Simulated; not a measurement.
# From a trial cell to the properties of CmPt2 in the MgCu2-type structure

**The experiment.** The Crystallography Open Database holds a cell as deposited of cubic CmPt2 (space group Fd-3m), temperature not stated (1973): a = 7.625 Å, 18.47 Å³/atom.

The computed numbers are results of PBE+U (U_eff = 4 eV on Cm 5f), scalar-relativistic (collinear spin) in a plane-wave PAW code at 420 eV, Γ-centred 6×6×6 mesh, 0.05 eV Gaussian smearing. The datasets are the program's generated set soft_2.

The start was a prototype's sites filled with these elements; the Crystallography Open Database holds the compound in this structure.

The first cell, 8 % over the database's volume:

```
Cm Pt
1.0
     0.00000    3.91157    3.91157
     3.91157    0.00000    3.91157
     3.91157    3.91157    0.00000
Cm Pt
2 4
Direct
  0.75000 0.75000 0.75000
  0.50000 0.50000 0.50000
  0.12500 0.12500 0.12500
  0.62500 0.12500 0.12500
  0.12500 0.62500 0.12500
  0.12500 0.12500 0.62500
```

Moments typed, the run going on from the state of an earlier one (μB, in the order of the atoms): 7.0, 7.0, 0.0, 0.0, 0.0, 0.0.

The runs in order:

| run | level | k-mesh | kind | V (Å³/atom) | P (GPa) | E − E(final) (meV/atom) | gap on the mesh (eV) | largest moment (μB) |
| --- | --- | --- | --- | --- | --- | --- | --- | --- |
| 1 | PBE+U | 4×4×4 | fixed cell | 19.95 | -2.7 | – | metal | 6.99 |
| 2 | PBE+U | 4×4×4 | fixed cell | 19.59 | 0.0 | – | metal | 6.98 |
| 3 | PBE+U | 6×6×6 | fixed cell | 19.59 | 0.2 | 0.0 | metal | 6.98 |
| 4 | PBE+U | 6×6×6 | fixed cell | 19.67 | -0.4 | 0.1 | metal | 6.98 |
| 5 | PBE+U | 6×6×6 | fixed cell | 19.62 | 0.0 | 0.0 | metal | 6.98 |

Cell and atoms are those of this level's equilibrium.

The final structure (symmetry read at 0.01 Å). Symmetry: Fd-3m, No. 227, cubic system. The conventional cell has a = 7.780 Å, b = 7.780 Å, c = 7.780 Å, α = 90.00°, β = 90.00°, γ = 90.00°. Around Cm (site symmetry -43m) lie 12 Pt at 3.23 Å and 4 Cm at 3.37 Å. Pt (site symmetry -3m) is surrounded by 6 Pt at 2.75 Å. (Neighbours are counted to 15 % beyond the shortest distance.)

```
atom  site  symmetry       x       y       z
  Cm    8a      -43m  0.2500  0.2500  0.2500
  Pt   16d      .-3m  0.1250  0.6250  0.1250
```

Of 6 converged starts of the open shells, 6 reached the lowest state found. Among 4 magnetic starts the lowest energy, to 0.5 meV/atom, came from: ferromagnetic; small parallel starting moments. The next state (antiferromagnetic in the cell, signs +-) lies 1.5 meV/atom higher. At the final geometry the gap, band path included, is zero (metallic) and the site spin moments are Cm 6.98 μB. The equation of state gives B0 = 156 GPa and B0′ = 4.9. The runs in the table took roughly 0.9 core-minutes.

**Against experiment.** PBE+U gives 7.780 Å and 19.62 Å³/atom, +6.2 % in volume (+2.0 % in length) from the database's cell. PBE tends to overestimate volumes, and a Hubbard U, which takes the open shell out of the bonding, usually adds to that. Spin–orbit coupling, left out, also moves the volume of such heavy elements' compounds.

No spin–orbit coupling, a notable omission for heavy elements. The run wasn't fully tested for a lower electronic state. Site moments are of spin, integrated over atomic spheres.
